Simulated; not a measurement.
Input, command and steps of a relaxation.

```yaml
crystal:
  lattice:
    - [0.0, 3.4311384582, 3.4311384582]
    - [3.4311384582, 0.0, 3.4311384582]
    - [3.4311384582, 3.4311384582, 0.0]
  atoms:
    - { symbol: Be, position: [0.0, 0.0, 0.0] }
    - { symbol: S, position: [0.5, 0.5, 0.5] }
    - { symbol: S, position: [0.25, 0.25, 0.25] }
    - { symbol: S, position: [0.75, 0.75, 0.75] }
basis:
  ecutwfc: 420
kpoints:
  mp_grid: { grid: [4, 4, 4] }
hamiltonian:
  xc: pbe
scf:
  occupations: { method: gaussian, width: 0.1 }
  lower_state_search: "off"
output:
  forces: true
  stress: true
  eigenvalues: true
relax:
  adjacent_minimum: "off"
  f_tol: 0.04
  max_steps: 70
  cell: { stress_tol: 0.4 }
```

```bash
dft run input.yaml --threads 1 --pin off --max-ram 2560MiB --backend cpu --events-out ev --progress --plain --runs-dir out
```

Method: DFT PBE, scalar-relativistic, plane waves, PAW.

Of 6 frames 6 are shown, positions in Å and forces in eV/Å; the SCF threshold varies from step to step. Steps run on the plane waves of an earlier cell, with a Pulay correction in the pressure. The basis is chosen afresh for the last frame, the zero of the energies, and at times for earlier ones too; energy and pressure step there, also at an unchanged geometry.

```xyz
4
Lattice="0.0000 3.4311 3.4311 3.4311 0.0000 3.4311 3.4311 3.4311 0.0000" Properties=species:S:1:pos:R:3:forces:R:3 pbc="T T T" step=1 free_energy_over_end_meV_per_atom=365.79 pressure_GPa=-14.20
Be    0.0000    0.0000    0.0000    0.0000    0.0000    0.0000
S     3.4311    3.4311    3.4311    0.0000    0.0000    0.0000
S     1.7156    1.7156    1.7156    0.0000    0.0000    0.0000
S     5.1467    5.1467    5.1467    0.0000    0.0000    0.0000
4
Lattice="0.0000 3.2639 3.2639 3.2639 0.0000 3.2639 3.2639 3.2639 0.0000" Properties=species:S:1:pos:R:3:forces:R:3 pbc="T T T" step=2 free_energy_over_end_meV_per_atom=135.64 pressure_GPa=-11.36
Be    0.0000    0.0000    0.0000    0.0000    0.0000    0.0000
S     3.2639    3.2639    3.2639    0.0000    0.0000    0.0000
S     1.6319    1.6319    1.6319    0.0000    0.0000    0.0000
S     4.8958    4.8958    4.8958    0.0000    0.0000    0.0000
4
Lattice="0.0000 3.0966 3.0966 3.0966 0.0000 3.0966 3.0966 3.0966 0.0000" Properties=species:S:1:pos:R:3:forces:R:3 pbc="T T T" step=3 free_energy_over_end_meV_per_atom=7.56 pressure_GPa=-3.58
Be    0.0000    0.0000    0.0000    0.0000    0.0000    0.0000
S     3.0966    3.0966    3.0966    0.0000    0.0000    0.0000
S     1.5483    1.5483    1.5483    0.0000    0.0000    0.0000
S     4.6449    4.6449    4.6449    0.0000    0.0000    0.0000
4
Lattice="0.0000 3.0417 3.0417 3.0417 0.0000 3.0417 3.0417 3.0417 0.0000" Properties=species:S:1:pos:R:3:forces:R:3 pbc="T T T" step=4 free_energy_over_end_meV_per_atom=0.01 pressure_GPa=0.67
Be    0.0000    0.0000    0.0000    0.0000    0.0000    0.0000
S     3.0417    3.0417    3.0417    0.0000    0.0000    0.0000
S     1.5208    1.5208    1.5208    0.0000    0.0000    0.0000
S     4.5625    4.5625    4.5625    0.0000    0.0000    0.0000
4
Lattice="0.0000 3.0495 3.0495 3.0495 0.0000 3.0495 3.0495 3.0495 0.0000" Properties=species:S:1:pos:R:3:forces:R:3 pbc="T T T" step=5 free_energy_over_end_meV_per_atom=-0.21 pressure_GPa=0.00
Be    0.0000    0.0000    0.0000    0.0000    0.0000    0.0000
S     3.0495    3.0495    3.0495    0.0000    0.0000    0.0000
S     1.5247    1.5247    1.5247    0.0000    0.0000    0.0000
S     4.5742    4.5742    4.5742    0.0000    0.0000    0.0000
4
Lattice="0.0000 3.0495 3.0495 3.0495 0.0000 3.0495 3.0495 3.0495 0.0000" Properties=species:S:1:pos:R:3:forces:R:3 pbc="T T T" step=6 free_energy_over_end_meV_per_atom=0.00 pressure_GPa=0.00
Be    0.0000    0.0000    0.0000    0.0000    0.0000    0.0000
S     3.0495    3.0495    3.0495    0.0000    0.0000    0.0000
S     1.5247    1.5247    1.5247    0.0000    0.0000    0.0000
S     4.5742    4.5742    4.5742    0.0000    0.0000    0.0000
```

The start puts this composition into another compound's structure type, which needn't suit it. At the end the space group is Fm-3m (tolerance 0.05 Å).

Time: 5.2 s on 1 thread of Intel(R) Xeon(R) Platinum 8488C (Sapphire Rapids) (shared host), peak memory 0.35 GiB.

The k mesh is coarse.